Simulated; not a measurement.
# Sr2Bi: the cost of one run

Method: DFT PBE, scalar-relativistic, plane waves, PAW.

### 1 The system as given

The structure is tetragonal, space group I4/mmm (No. 139). Conventional cell: a = 5.010 Å, b = 5.010 Å, c = 17.680 Å, α = 90.00°, β = 90.00°, γ = 90.00°. Sr (site symmetry mmm) is surrounded by 4 Bi at 3.50 Å and 8 Sr at 3.54 to 3.93 Å. Sr (site symmetry 4mm) is surrounded by 5 Bi at 3.38 to 3.59 Å. Bi (site symmetry 4mm) has 9 Sr at 3.38 to 3.59 Å as nearest neighbours.

Structure file:

```cif
data_structure
_symmetry_space_group_name_H-M 'P 1'
_symmetry_Int_Tables_number 1
_cell_length_a 9.5234
_cell_length_b 9.5234
_cell_length_c 9.5234
_cell_angle_alpha 149.499
_cell_angle_beta 149.499
_cell_angle_gamma 43.677
_cell_volume 221.88
loop_
_atom_site_label
_atom_site_type_symbol
_atom_site_fract_x
_atom_site_fract_y
_atom_site_fract_z
_atom_site_occupancy
Sr1 Sr 0.50000 0.00000 0.50000 1
Sr2 Sr 0.00000 0.50000 0.50000 1
Sr3 Sr 0.32900 0.32900 0.00000 1
Sr4 Sr 0.67100 0.67100 0.00000 1
Bi1 Bi 0.13800 0.13800 0.00000 1
Bi2 Bi 0.86200 0.86200 0.00000 1
```

This is candidate A: structure reported for this formula (I4/mmm, No. 139).

(A quick probe on a coarse mesh, which set the mesh and smearing, is not shown.)

### 3 Full relaxation (candidate A)

File input.yaml:

```yaml
crystal:
  lattice:
    - [-2.505, 2.505, 8.84]
    - [2.505, -2.505, 8.84]
    - [2.505, 2.505, -8.84]
  atoms:
    - { symbol: Sr, position: [0.5, 0.0, 0.5] }
    - { symbol: Sr, position: [0.0, 0.5, 0.5] }
    - { symbol: Sr, position: [0.329, 0.329, 0.0] }
    - { symbol: Sr, position: [0.671, 0.671, 0.0] }
    - { symbol: Bi, position: [0.138, 0.138, 0.0] }
    - { symbol: Bi, position: [0.862, 0.862, 0.0] }
basis:
  ecutwfc: 420
kpoints:
  mp_grid: { grid: [10, 10, 10] }
hamiltonian:
  xc: pbe
scf:
  occupations: { method: gaussian, width: 0.1 }
output:
  forces: true
  stress: true
  eigenvalues: true
relax:
  adjacent_minimum: "off"
  f_tol: 0.01
  max_steps: 80
  cell: { stress_tol: 0.05 }
```

Run with:

```bash
$ dft run input.yaml --threads 1 --pin off --max-ram 2560MiB --backend cpu --events-out ev --progress --plain --runs-dir out
```

**Question.** How long does this run take on 1 thread of Intel Xeon 6975P-C (Granite Rapids), shared host, and how much memory does it need?

About 3.3 min, with a peak of 0.95 GiB.
